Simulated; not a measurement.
## Orbital-resolved density of states of BiSb

```xyz
4
Lattice="5.3598 0.0000 0.0000 -2.6799 4.6418 0.0000 0.0000 0.0000 6.8726" Properties=species:S:1:pos:R:3 pbc="T T T"
Sb    0.0000    3.0945   -0.2025
Sb    2.6799    1.5473    3.2337
Bi    0.0000    3.0945    2.7866
Bi    2.6799    1.5473    6.2229
```

Atom numbers follow the list: Sb1, Sb2, Bi3, Bi4.

The structure comes from a relaxation in the same program, started in the wurtzite type, and has space group P6_3mc. Whether it is a known phase or the ground state wasn't checked.

No spin–orbit coupling, which matters for the heavy atoms here.

All numbers below come from DFT, PBE, all-electron LAPW, scalar-relativistic.

Numerical set-up: a Γ-centred 9×9×5 k mesh, Fermi–Dirac smearing of 0.08 eV, basis error target 1 meV/atom, no spin polarisation.

States per eV for one atom of each kind, in 0.4 eV bins named by their centres, from the Fermi level, projected on a minimal set of Löwdin-orthogonalised atomic shells; orbitals are real harmonics on the Cartesian axes, equal curves share a column, and empty bins are left out, as is all above 5.8 eV, near the top of the computed bands.

Sb1 5p:

```
# E all pz px=py
-12.3 0.02 0.01 0.01
-11.9 0.10 0.03 0.03
-11.5 0.16 0.06 0.05
-11.1 0.19 0.07 0.06
-9.1 0.03 0.01 0.01
-8.7 0.04 0.01 0.01
-8.3 0.02 0.01 0.01
-7.9 0.01 0.00 0.00
-7.5 0.01 0.00 0.00
-4.3 0.37 0.15 0.11
-3.9 0.83 0.27 0.28
-3.5 0.84 0.19 0.32
-3.1 0.70 0.19 0.25
-2.7 1.22 0.45 0.38
-2.3 0.74 0.32 0.21
-1.9 0.96 0.43 0.26
-1.5 0.65 0.26 0.20
-1.1 0.70 0.13 0.28
-0.7 0.38 0.03 0.17
-0.3 0.19 0.01 0.09
0.1 0.24 0.06 0.09
0.5 0.55 0.23 0.16
0.9 0.66 0.24 0.21
1.3 0.70 0.25 0.23
1.7 0.92 0.28 0.32
2.1 0.85 0.26 0.29
2.5 0.49 0.18 0.16
2.9 0.54 0.19 0.17
3.3 0.35 0.14 0.10
3.7 0.33 0.14 0.09
4.1 0.29 0.11 0.09
4.5 0.21 0.07 0.07
4.9 0.19 0.03 0.08
5.3 0.07 0.04 0.01
5.7 0.02 0.00 0.01
```

Bi3 6p:

```
# E all pz px=py
-12.3 0.01 0.01 0.00
-11.9 0.04 0.02 0.01
-11.5 0.04 0.02 0.01
-11.1 0.02 0.01 0.00
-9.1 0.37 0.12 0.13
-8.7 0.17 0.06 0.05
-8.3 0.09 0.03 0.03
-7.9 0.04 0.01 0.01
-7.5 0.02 0.01 0.01
-7.1 0.01 0.00 0.00
-4.3 0.37 0.14 0.12
-3.9 0.82 0.27 0.28
-3.5 0.82 0.18 0.32
-3.1 0.67 0.18 0.25
-2.7 1.15 0.42 0.36
-2.3 0.68 0.28 0.20
-1.9 0.82 0.37 0.23
-1.5 0.46 0.19 0.14
-1.1 0.44 0.09 0.18
-0.7 0.20 0.02 0.09
-0.3 0.06 0.00 0.03
0.1 0.27 0.07 0.10
0.5 0.82 0.27 0.28
0.9 0.85 0.26 0.29
1.3 0.81 0.28 0.26
1.7 1.01 0.31 0.35
2.1 0.90 0.29 0.31
2.5 0.52 0.19 0.16
2.9 0.55 0.20 0.18
3.3 0.35 0.15 0.10
3.7 0.34 0.15 0.10
4.1 0.30 0.11 0.10
4.5 0.21 0.07 0.07
4.9 0.19 0.03 0.08
5.3 0.07 0.04 0.01
5.7 0.02 0.00 0.01
```

Sb1 5s:

```
# E all
-12.3 0.14
-11.9 0.27
-11.5 0.23
-11.1 0.10
-9.1 1.65
-8.7 0.82
-8.3 0.47
-7.9 0.24
-7.5 0.15
-7.1 0.07
-4.3 0.01
-3.9 0.01
-3.5 0.01
-3.1 0.01
-2.7 0.04
-2.3 0.03
-1.9 0.07
-1.5 0.08
-1.1 0.09
-0.7 0.04
-0.3 0.01
0.1 0.02
0.5 0.10
0.9 0.09
1.3 0.06
1.7 0.05
2.1 0.04
2.5 0.02
2.9 0.01
3.3 0.01
3.7 0.01
```

Bi3 6s:

```
# E all
-12.3 0.31
-11.9 0.78
-11.5 1.11
-11.1 1.47
-9.1 0.15
-8.7 0.20
-8.3 0.17
-7.9 0.11
-7.5 0.08
-7.1 0.04
-3.9 0.01
-3.5 0.01
-3.1 0.01
-2.7 0.03
-2.3 0.02
-1.9 0.06
-1.5 0.07
-1.1 0.09
-0.7 0.05
-0.3 0.02
0.1 0.02
0.5 0.04
0.9 0.04
1.3 0.03
1.7 0.03
2.1 0.02
2.5 0.01
2.9 0.01
```

Run time: the run behind this (4 atoms in its input) took 4.7 min on one thread (processor not recorded). The program was a development build.
